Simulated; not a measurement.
**Formation energy of scheelite-structured LuPO₄**

Level of theory: DFT, PBE, scalar-relativistic, no spin polarisation; plane waves to 420 eV with PAW datasets, 8×8×8 k-mesh, Gaussian smearing of 0.05 eV; PAW files: the program's generated set soft_2.

The compound is reported in the structure type of the start.

Symmetry: I4_1/a, No. 88, tetragonal system. The conventional cell has a = 4.804 Å, b = 4.804 Å, c = 11.161 Å, α = 90.00°, β = 90.00°, γ = 90.00°. P (site symmetry -4) is surrounded by 4 O at 1.56 Å. Lu (site symmetry -4) is surrounded by 8 O at 2.31 to 2.40 Å. O (site symmetry 1) is surrounded by 1 P at 1.56 Å. (Neighbours are counted to 15 % beyond the shortest distance.)

The elements were computed in their standard states (gases as isolated molecules) with the same datasets, cutoff and functional. Total energies depend on the potentials used, so only differences within one code and one set of settings carry meaning.

Energy of the relaxed cell (12 atoms, smearing extrapolated to zero): -35530.383 eV. Elements, in eV/atom: P -755.674, Lu -14732.426, O -564.968.

Q: What is the formation energy?

A: [-35530.383 − (2 × -755.674 + 2 × -14732.426 + 8 × -564.968)] / 12 = -2.87 eV/atom, or -277 kJ per mole of atoms.

The value is for 0 K, without zero-point energy and without any correction for the binding of gas molecules. Uncorrected semilocal values for oxides, chalcogenides and halides often miss by tenths of an eV an atom. A negative value shows stability against the elements alone, not against other compounds or structures.

No spin–orbit coupling, a notable omission for heavy elements.

Time and hardware: the PBE single point behind this (12 atoms in its input) needed 67 s of wall time on 4 threads of Intel Xeon Platinum 8259CL (Skylake/Cascade Lake), with a peak memory of 1.8 GiB. Command: `dft run input.yaml --threads 4 --pin off --max-ram 8192MiB --backend cpu --events-out ev --progress --plain --runs-dir out`. The host was shared with other jobs. The program was a development build.
